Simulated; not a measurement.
Computed with an electronic-structure code, DFT PBE, scalar-relativistic, plane waves, PAW, and for the lanthanide a 4f-in-core norm-conserving potential. All cells share a 660 eV cutoff and Γ-centred k meshes spaced at most about 0.3 Å⁻¹ (about 0.25 or finer for metals, 2π included). No spin polarisation in the final relaxations.

All energies are static (0 K, no zero-point motion).

Two relaxed structures of NdBAu2:

1. Space group P-3m1 (No. 164), trigonal, a = 3.981 Å, c = 5.871 Å. Nd is surrounded by 2 B at 2.94 Å, 6 Au at 3.10 Å and 6 Nd at 3.98 Å; around B lie 6 Au at 2.45 Å and 2 Nd at 2.94 Å; around Au lie 3 B at 2.45 Å, 3 Au at 2.87 Å and 3 Nd at 3.10 Å.

2. Space group P4/mmm (No. 123), tetragonal, a = 4.058 Å, c = 5.537 Å. Around Nd lie 6 Au at 2.77–2.87 Å, 8 B at 3.99 Å and 4 Nd at 4.06 Å; around B lie 6 Au at 2.77–2.87 Å; around Au on its first site lie 2 Nd at 2.77 Å and 4 B at 2.87 Å; around Au on its second site lie 2 B at 2.77 Å and 4 Nd at 2.87 Å.

Question: Which form is favoured at zero pressure, and by what margin per atom?

Answer: Cell 1 is lower, by 0.72 eV/atom. Cell 1 has space group P-3m1 (No. 164), 20.1 Å³/atom and no gap on its mesh; cell 2 has space group P4/mmm (No. 123), 22.8 Å³/atom and no gap. Counting Au or Nd atoms around B (for each partner element, those within 1.25 times its shortest distance or 1.15 times the sum of covalent radii, where it is the nearest in units of that sum or under 1.3; the shortest distance is added where it exceeds 1.18 times the sum of covalent radii), cell 1 has B 8 and cell 2 has B 6 from 2.8 Å. The denser one is the lower, and pressure would at first widen the difference. Both come from invented guesses. A third cell relaxed alike, in P4/nmm, lies 245 meV/atom below the lower of the two.

These runs have no spin–orbit coupling, which can matter for Au. Cells relaxed within their symmetry can be saddle points.

The lanthanide is trivalent by construction, without f bands, f moments or other valences.

Timing: 3 of the runs behind this (PBE cell relaxation; inputs of 4 to 8 atoms) needed 2.5 to 13 min of wall time each, on one thread of Arm Neoverse V1. Launch command: `dft run input.yaml --threads 1 --pin off --max-ram 2560MiB --backend cpu --events-out ev --progress --plain --runs-dir out`. The hosts were shared, and the program was a development build.
